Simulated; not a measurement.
The elements of this relaxed trial crystal are hidden behind letters.

```
lattice vectors (Å)
  -1.4609    3.5402    3.5104
   1.4609   -3.5402    3.5104
   1.4609    3.5402   -3.5104
fractional positions
X 0.6842 0.4717 0.2126
X 0.2591 0.4717 0.7874
Z 0.8182 0.8182 0.0000
Q 0.3746 0.1654 0.2091
Q 0.9563 0.1654 0.7909
Q 0.4075 0.9075 0.5000
```

The calculation used DFT PBE, scalar-relativistic, plane waves, PAW. Cutoff 420 eV, Γ-centred 14×14×14 mesh (6-atom cell), Gaussian smearing of 0.01 eV, no spin polarisation.

* Space group: Imm2 (No. 44)
* Conventional cell: a = 2.922 Å, b = 7.080 Å, c = 7.021 Å
* Volume per atom: 12.10 Å³
* Density: 10.01 g/cm³
* Energy over the elements: −1.71 eV/atom
* Gap on the 14×14×14 mesh of the 6-atom cell: 0 eV (the bands overlap slightly)

Energies are uncorrected and count from the elements' standard states at the same level.

Question: X is a d-block element of period 6, Z is a p-block element of period 3 and Q is a p-block element of period 2. Which elements are they?

Answer: X = Ta, Z = Si, Q = O, so the formula is Ta2SiO3. Density times volume gives a mean mass of 10.01 × 12.10/1.6605 = 72.9 u per atom, and this set has 73.0 u. Ta has 5 O at 2.07–2.15 Å, 3 Si at 2.73–2.86 Å and 3 Ta at 2.92–3.01 Å; Si is surrounded by 6 Ta at 2.73–2.86 Å, 6 O at 2.74–2.85 Å, 2 Si at 2.92 Å and 2 O at 3.23 Å; O on a site of symmetry m is surrounded by 3 Ta at 2.07–2.15 Å, 3 O at 2.69–2.74 Å and 3 Si at 2.74–2.85 Å; 1 more site not described. Other sets within the hints have nearly the same mass, so mass alone doesn't settle it; this one was computed.

Spin–orbit coupling, which can matter for Ta, is left out. The zero gap may come from the functional, which often closes small gaps, or the cell may be a true semimetal. A later test with randomly moved atoms came back to the same energy, though modes that don't fit the test's cell weren't probed. Another cell of the same search, in P-1, lies 76 meV/atom lower, so this cell isn't the stable form at this level.

Timing: 5 of the runs behind this (inputs of 6 to 12 atoms; 1 unconverged or failed) lasted 21 s to 5.8 min of wall time each (median 55 s), on one thread of Intel Xeon Platinum 8488C (Sapphire Rapids). Of these: PBE single point (6 atoms), 21 s; PBE cell relaxation (3 runs, 6 to 12 atoms), 48 s to 5.8 min each. Launch command: `dft run input.yaml --threads 1 --pin off --max-ram 2560MiB --backend cpu --events-out ev --progress --plain --runs-dir out`. This isn't a like-for-like benchmark. The hosts were shared, so the times are rough. The program was a development build.
